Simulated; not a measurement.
Structure relaxation of Te₂Ru

Theory: DFT PBE, scalar-relativistic, plane waves, PAW. Cutoff 420 eV, Γ-centred k mesh, Gaussian smearing, no spin polarisation in the final step.

The start puts Te₂Ru on the rutile structure type (P4_2/mnm, No. 136), with Ru in place of Ti, Te in place of O, at a guessed volume.

```
CELL_PARAMETERS angstrom
5.96251 0.00000 0.00000
0.00000 5.96251 0.00000
0.00000 0.00000 3.84046
ATOMIC_POSITIONS crystal
Te 0.30600 0.30600 0.00000
Te 0.19400 0.80600 0.50000
Te 0.69400 0.69400 0.00000
Te 0.80600 0.19400 0.50000
Ru 0.00000 0.00000 0.00000
Ru 0.50000 0.50000 0.50000
```

Cell and atoms relax at zero pressure; the relaxation can't lower the symmetry of the start. After a coarse first stage the cell is made exact in the group found at 0.06 Å.

The zero of energy is the elements' standard structures at the same level; no fitted shifts are applied.

Task: What does it relax into?

Result: It keeps P4_2/mnm (No. 136). The result has the rutile structure. Conventional cell: a = 6.099 Å, c = 4.117 Å. Te has 3 Ru at 2.64–2.66 Å; Ru has 6 Te at 2.64–2.66 Å.

```xyz
6
Lattice="6.0990 0.0000 0.0000 0.0000 6.0990 0.0000 0.0000 0.0000 4.1168" Properties=species:S:1:pos:R:3 pbc="T T T"
Te    1.8637    1.8637    0.0000
Te    1.1858    4.9132    2.0584
Te    4.2353    4.2353    0.0000
Te    4.9132    1.1858    2.0584
Ru    0.0000    0.0000    0.0000
Ru    3.0495    3.0495    2.0584
```

Task: What are its volume, energy, density and gap?

Result: The volume per atom is 25.52 Å³ and the density is 7.73 g/cm³. The energy over the elements is -0.01 eV/atom. The gap on the 6×6×10 mesh is 0 eV (a metal).

The final run used a 6×6×10 mesh on its 6-atom cell and 0.10 eV smearing. For metals, differences of a few meV/atom aren't resolved. Spin–orbit coupling is left out. A structure relaxed within its symmetry needn't be a true minimum.

Cost: 3 runs of about 3.7 core-minutes in all, on Arm Neoverse V1 (shared hosts).